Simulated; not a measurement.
Recipe of this trial structure of BI3: random cell by space group and Wyckoff sites (P4mm, No. 99). Lengths were set from tabulated atomic sizes, so they are only a guess.

Space group P4mm (No. 99). a = 4.111 Å, b = 4.111 Å, c = 9.621 Å, α = 90.00°, β = 90.00°, γ = 90.00°
```tsv
atom	site	symmetry	x	y	z
B	1a	4mm	0.0000	0.0000	0.4251
I	2c	2mm.	0.5000	0.0000	0.2347
I	1b	4mm	0.5000	0.5000	0.4826
```

Level of theory: DFT PBE, scalar-relativistic, plane waves, PAW. Cutoff 420 eV, Gaussian smearing, Γ-centred meshes. Cell and atoms relax first on a coarse mesh and then on a finer one. In between, the cell is made exact in the group found at 0.06 Å. In metals the finer mesh still leaves noise of several meV/atom or more. The steps can't lower the symmetry of their start. No spin polarisation.

A guess keeps its type if space group and coordination stay and the shape of the cell changes little (axis ratios within about 15 %, angles within 6°); the volume may change.

Q: Does it keep its structure type, or change into something else?

A: It doesn't keep its type. The symmetry stays P4mm (No. 99). The volume per atom grows by 15.2 %, from 40.6 to 46.8 Å³. The shortest distance goes from 2.75 Å (B–I) to 3.10 Å (B–I and I–I). The ratio c/a of the conventional cell changes by a factor of 0.95. Counting neighbours within 15 % of an atom's shortest distance, the start has B 8, I 8 and the end B 4, I 4. In detail, at the end around B lie 4 I at 3.10 Å; around I on a site of symmetry 2mm lie 4 I at 3.10 Å; I on a site of symmetry 4mm is surrounded by 4 B at 3.10 Å.

```yaml
crystal:
  lattice:
    - [4.38793, 0.00000, 0.00000]
    - [0.00000, 4.38793, 0.00000]
    - [0.00000, 0.00000, 9.72988]
  atoms:
    - { symbol: B, position: [0.00000, 0.00000, 0.58677] }
    - { symbol: I, position: [0.50000, 0.00000, 0.10118] }
    - { symbol: I, position: [0.00000, 0.50000, 0.10118] }
    - { symbol: I, position: [0.50000, 0.50000, 0.58789] }
```

The last run used an 8×8×4 mesh (in the run's order of axes) for its 4-atom cell and Gaussian smearing of 0.01 eV. Weakly bound directions are ill-defined at this level, which has no dispersion term. Spin–orbit coupling, which can matter for I, is left out. The cell is a metal run without spin; a magnetic state may lie lower. A structure relaxed within its symmetry needn't be a true minimum.

Wall times with 4 atoms in the input, where recorded: PBE single point, 7.4 s; PBE cell relaxation (3 runs), 83 s to 4.2 min each. They ran on one thread of Arm Neoverse V1. Launch command: `dft run input.yaml --threads 1 --pin off --max-ram 2048MiB --backend cpu --events-out ev --progress --plain --runs-dir out`. Each time covers all that its run computed. The hosts were shared, so the times are rough. The program was a development build.
